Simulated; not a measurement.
A single layer of GdTeCl after relaxation:

```
Gd Te Cl
1.0
     4.07058    0.00000    0.00000
    -2.03529    3.52523    0.00000
     0.00000    0.00000   32.00000
Gd Te Cl
1 1 1
Direct
  0.00000 0.00000 0.49872
  0.33333 0.66667 0.55673
  0.33333 0.66667 0.44455
```

The calculation used DFT PBE+U+D3(BJ), scalar-relativistic, plane waves, PAW. Cutoff 420 eV; k points 9×9×1 on the computed 3-atom cell (Γ-centred); Gaussian smearing, width 0.02 eV; U_eff Gd 6.00 eV on the f shells (Löwdin-orthogonalised atomic orbitals); collinear spin with starting moments 7.7 0.0 0.0 μB. The sheet is isolated along c (Coulomb cut-off).

```json
{"Band gap on the sampled k points": "1.03 eV", "Least direct gap": "1.34 eV", "Ionisation potential from the Kohn-Sham band edge": "5.90 eV (top face), 5.23 eV (bottom face)", "Electron affinity from the Kohn-Sham band edge": "4.87 eV (top face), 4.20 eV (bottom face)", "Nature of the gap": "between opposite spins; within one spin it is 1.19 eV (up) and 1.52 eV (down) at most", "Moment": "7.00 μB per cell", "Bader charges (e)": "Gd1 1.67, Te2 -0.91, Cl3 -0.76"}
```

The state reached may not be the lowest one. Spin-orbit coupling is left out, which matters for the bands of heavy elements. The sheet is a generated trial structure of the 1H type, which may not exist.

The PBE+U+D3(BJ) single point behind this (3 atoms in its input) took 57 s on 4 threads of Arm Neoverse V2, with a peak memory of 1.5 GiB. Command: `dft run input.yaml --threads 4 --pin off --max-ram 10240MiB --backend cpu --events-out ev --progress --plain --runs-dir out`. The host was shared, and the program was a development build.
